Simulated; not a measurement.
All numbers below come from DFT PBE, scalar-relativistic, plane waves, PAW. All cells share a 420 eV cutoff and Γ-centred k meshes spaced at most about 0.3 Å⁻¹ (about 0.25 or finer for metals, 2π included). No spin polarisation.

These are static total energies at zero pressure.

**Question.** Which of these relaxed structures of SnH2 is the lowest in energy?
1.

```
CELL_PARAMETERS angstrom
-2.48815 2.48815 3.44582
2.48815 -2.48815 3.44582
2.48815 2.48815 -3.44582
ATOMIC_POSITIONS crystal
Sn 0.75000 0.25000 0.50000
Sn 0.00000 0.00000 0.00000
H 0.44473 0.44473 0.00000
H 0.19473 0.69473 0.50000
H 0.30527 0.80527 0.50000
H 0.55527 0.55527 0.00000
```

2.

```
CELL_PARAMETERS angstrom
3.31461 0.00000 0.00000
-1.65730 2.87053 0.00000
0.00000 0.00000 8.91450
ATOMIC_POSITIONS crystal
Sn 0.00000 0.00000 0.25000
Sn 0.00000 0.00000 0.75000
H 0.33333 0.66667 0.37459
H 0.66667 0.33333 0.87458
H 0.33333 0.66667 0.12541
H 0.66667 0.33333 0.62542
```

3.

```
CELL_PARAMETERS angstrom
0.00000 2.69169 2.69169
2.69169 0.00000 2.69169
2.69169 2.69169 0.00000
ATOMIC_POSITIONS crystal
Sn 0.00000 0.00000 0.00000
H 0.75000 0.75000 0.75000
H 0.25000 0.25000 0.25000
```

**Answer.** 1. The next of these, cell 3, lies 0.39 eV/atom higher. Forms: cell 1 I4_1/amd; cell 3 fluorite type, Fm-3m; cell 2 P6_3/mmc. Counting H atoms around Sn (those within 1.25 times the shortest such distance or 1.15 times the sum of covalent radii; the shortest distance is added where it exceeds 1.18 times the sum of covalent radii): cell 1 has Sn 10 from 2.8 Å; cell 3 has Sn 8; cell 2 has Sn 6. Cell 1 holds H–H pairs as short as in free H₂ molecules (shortest 0.76 Å) (bonds between like non-metal atoms; other contacts aren't counted). All come from invented guesses. Even the lowest of the cells shown lies +0.13 eV/atom against the elements.

No dispersion correction is applied, so the spacing and binding between layers, chains or molecules are poorly described (P6_3/mmc), and this can change margins and order among such cells. With hydrogen, zero-point motion can shift such differences by 10 meV/atom or more. Cells relaxed within their symmetry can be saddle points. Some types were kept out of the candidates beforehand, so the set may lack a known form.
